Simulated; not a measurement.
Structures of Pb3Se: which is lowest?

Plane-wave DFT with scalar-relativistic PAW potentials, cutoff 420 eV, Γ-centred meshes chosen by cell and gap, Gaussian smearing with energies taken to zero width. Every cell was relaxed (cell and atoms) in a run of its own, within the symmetry of its start. Functional: PBE.

Relaxed structures (starts from databases or built by putting these elements on another compound's sites):
A. Pm-3m, 4 atoms in the computed cell, a = 5.819 Å; sites (symmetry × multiplicity) Pb 4/mm.m × 3, Se m-3m × 1; start: built
B. R-3c, 8 atoms in the computed cell, a = 7.416 Å, c = 16.111 Å; sites (symmetry × multiplicity) Pb .2 × 18, Se -3. × 6; start: built

Rank them by energy. Could pressure change the order?

| structure | group | E − E(lowest) (meV/atom) | V (Å³/atom) | gap on mesh (eV) |
| --- | --- | --- | --- | --- |
| B | R-3c | 0.0 | 31.97 | 0.00 |
| A | Pm-3m | 448 | 49.27 | 0.00 |

B is lowest, 448 meV/atom under A. The lowest is also the densest of these, so pressure wouldn't bring one of the others in at first order. Other structures may lie lower than all of these, and vibrations aren't counted.

Spin-orbit coupling is left out, which matters for the bands of heavy elements. For Tl, Pb and Bi spin-orbit coupling shifts energies too.

Time and hardware: of two timed runs behind this (PBE cell relaxation; inputs of 4 to 8 atoms), the shorter needed 29 s of wall time and the longer 3 min, on one thread of Arm Neoverse V2. Launch command: `dft run input.yaml --threads 1 --pin off --max-ram 2560MiB --backend cpu --events-out ev --progress --plain --runs-dir out`. The hosts were shared with other jobs. The program was a development build.
